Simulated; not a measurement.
**One structure, 3 elements: TiB3, ZrB3, HfB3**

Plane-wave DFT with scalar-relativistic PAW potentials, cutoff 420 eV, Γ-centred meshes chosen by cell and gap, Gaussian smearing with energies taken to zero width. Every cell was relaxed (cell and atoms) in a run of its own, within the symmetry of its start. Functional: PBE.

All members share space group Pm-3m and the same sites; only the element on one set of sites changes (Ti, Zr, Hf). Members needn't be the stable form of their composition. Energies over the elements, where given, are against the elements' standard states in the same functional (H₂, N₂, O₂ and halogens uncorrected, Hg as a solid). The first member:

Space group Pm-3m (No. 221). a = 3.182 Å, b = 3.182 Å, c = 3.182 Å, α = 90.00°, β = 90.00°, γ = 90.00°
```
atom site symmetry x y z
  Ti    1a m-3m  0.0000  0.0000  0.0000
   B    3c    4/mm.m  0.0000  0.5000  0.5000
```

```tsv
compound	V (Å³/atom)	a (Å)	energy over elements (eV/atom)
TiB3	8.05	3.182	0.211
HfB3	9.75	3.392	0.458
```

Predict the member with Zr.

V (Å³/atom) 10.09, a (Å) 3.430, energy over elements (eV/atom) 0.485. Interpolating linearly in period between Ti and Hf would give 8.90 Å³/atom (11.7 % too small), with 0.334 eV/atom over the elements. Over the whole series the volume has no steady trend down the group (least for Ti); all are metallic on the mesh; none is bound against its elements in this structure, and Ti comes closest. Hf is no larger than Zr here (9.75 against 10.09 Å³/atom), as one expects from the lanthanide contraction and relativistic shrinking of 6s.

Spin-orbit coupling is left out, which matters for the bands of heavy elements.

Timing: 7 timed runs behind this (inputs of 2 to 12 atoms) needed 0.82 to 28 s of wall time each (median 11 s), on 1 to 8 threads of Arm Neoverse V2 (where recorded). Launch command of the longest: `dft run input.yaml --threads 1 --pin off --max-ram 2560MiB --backend cpu --events-out ev --progress --plain --runs-dir out`. Some hosts were shared with other jobs. The program was a development build.
